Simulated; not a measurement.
Theory: DFT PBE, scalar-relativistic, plane waves, PAW. Settings: cutoff 420 eV, Γ-centred meshes spaced at most about 0.3 Å⁻¹, and about 0.25 Å⁻¹ or finer for metals (2π included), Gaussian smearing. No spin polarisation.

Temperature and zero-point effects are left out.

Question: Order these relaxed structures of CdTeS4 by energy, lowest first, with the energy over the lowest of them.
A. Space group P-6m2 (No. 187), hexagonal, a = 5.166 Å, c = 7.652 Å. Cd is surrounded by 3 S at 2.98 Å and 3 Te at 2.98 Å; Te has 3 Cd at 2.98 Å and 3 S at 2.98 Å; around S on a site of symmetry -6m2 lie 3 Cd at 2.98 Å and 3 Te at 2.98 Å; around S on a site of symmetry mm2 lie 2 S at 2.08 Å.
B. Space group F-43m (No. 216), cubic, a = 7.830 Å. Around Cd lie 12 S at 3.23 Å and 4 Te at 3.39 Å; Te is surrounded by 12 S at 3.27 Å and 4 Cd at 3.39 Å; S is surrounded by 3 S at 2.56 Å, 3 S at 2.97 Å, 3 Cd at 3.23 Å and 3 Te at 3.27 Å.

Answer: A (0 meV/atom), B (385 meV/atom). Counting S or Te atoms around Cd (for each partner element, those within 1.25 times its shortest distance or 1.15 times the sum of covalent radii, where it is the nearest in units of that sum or under 1.3; a plus sign parts groups by distance over the sum of covalent radii; the shortest distance is added where it exceeds 1.18 times the sum of covalent radii): A has Cd 3+3; B has Cd 16 from 3.2 Å. A holds S–S units of three or more atoms (shortest 2.08 Å); in B the shortest S–S distance is 2.56 Å, near bonding range too. Both come from invented guesses. The lowest form computed isn't among them: it has space group P-6m2 (No. 187), 24.7 Å³/atom and lies 193 meV/atom below the best shown. Even the lowest of the cells shown lies +0.44 eV/atom against the elements.

Weakly bound directions are ill-defined at this level, which has no dispersion term (P-6m2), and this can change margins and order among such cells. Spin–orbit coupling, which can matter for Te, is left out. Cells relaxed within their symmetry can be saddle points. Some structure types and database cells were kept out of the candidates from the start, so a known form may be missing.
